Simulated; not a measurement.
**BIO, a known structure type with other elements, at an estimated volume**

```
CELL_PARAMETERS angstrom
3.40407 -0.00040 -0.00053
-0.00040 3.39321 -0.00427
-0.00127 -0.01016 8.09954
ATOMIC_POSITIONS crystal
B 0.74460 0.72599 0.38286
B 0.27970 0.25356 0.61855
I 0.24620 0.26453 0.17277
I 0.77910 0.74108 0.83041
O 0.73640 0.25068 0.51487
O 0.22779 0.77509 0.48771
```

Method: PBE, no spin polarisation; PAW, plane waves to 420 eV, 5×5×3 (shifted by 0, 0.5, 0.5 steps) mesh, cold occupations (width 0.045 eV), atoms fixed.

(1) Where is the largest force?

(2) Which element gives electrons and which takes them?

(3) Is it stable against the elements?

(4) Is there a gap?

Origin: a known structure type with other elements, at an estimated volume, so it need not be a known compound. Caveats: many states at the Fermi level without spin polarisation, so a magnetic state may lie lower; the k mesh is coarse if the cell is a metal; atoms or cell far from equilibrium.

Answers

(1) The largest is on B2: 4.31 eV/Å, components (0.96, -0.50, -4.17). It makes 49° with the line to a nearest neighbour, O5 at 1.77 Å.

(2) Bader charges in e: B +1.05 to +1.10, I +0.02, O -1.12 to -1.07. In the mean B gives up most and O takes most.

(3) 0.62 eV an atom against the elements' usual phases (free molecules for gases, crystals otherwise, with no correction for O₂ or N₂), so at this geometry it isn't bound against them. Relaxing would lower it.

(4) It is a metal, with about 3.2 states/eV a cell as the mean within 0.25 eV of the Fermi level, mostly I p (64 %) and O p (16 %).

Time and hardware: the run behind this (6 atoms in its input) took 42 s of wall time on one thread (processor not recorded). The program was a development build.
